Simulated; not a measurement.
# Ag — field gradients at the nuclei

The cell is a structure deposited in the COD whose atoms were relaxed with PBE, the cell held.

```xyz
2
Lattice="2.9300 0.0000 0.0000 -1.4650 2.5375 0.0000 0.0000 0.0000 4.7900" Properties=species:S:1:pos:R:3 pbc="T T T"
Ag    0.0000    1.6916    1.1975
Ag    1.4650    0.8458    3.5925
```

Atoms are numbered from 1 in the order listed; like atoms form one site, named after its first atom.

The numbers come from a DFT calculation (PBEsol, plane waves and PAW, scalar-relativistic, 420 eV cutoff, Γ-centred 18×18×10 k-points, Fermi–Dirac smearing 0.05 eV).

C_Q = eQV_zz/h, which is 24.18 MHz for Q = 1 b and V_zz = 10²¹ V/m²; η = (V_xx − V_yy)/V_zz. Directions are in the Cartesian axes of the cell vectors above, for the atom listed; none is given where the gradient is under 0.02 or η is above 0.95.

Problem. Which values are expected at the nuclei?

Solution. 

```csv
site,first atom,first shell,V_zz (10²¹ V/m²),η,"direction of V_zz (x, y, z)"
Ag,1,12 Ag at 2.93 Å,0.095,0.00,0.00 0.00 1.00
```

An axis of threefold or higher order runs through Ag, so V_zz lies along it and η is zero.

At this cell the PBEsol pressure is -6 GPa, so with PBEsol the cell would shrink if it were relaxed. The run finds no gap above 0.1 eV (a metal, or nearly one), so the gradients can move by 10 % or more with the k-mesh. Without spin–orbit coupling (the program notes it for Ag) the gradients can shift by some per cent, and by up to a factor of two, as the program warns.

The run behind this (2 atoms in its input) took 9 s of wall time on one thread of Intel Xeon 6975P-C (Granite Rapids), with a peak memory of 0.46 GiB. The command was `dft run input.yaml --threads 1 --pin off --max-ram 3072MiB --backend cpu --events-out ev --progress --plain --runs-dir out`. The host was shared, so the time is rough. The program was a development build.
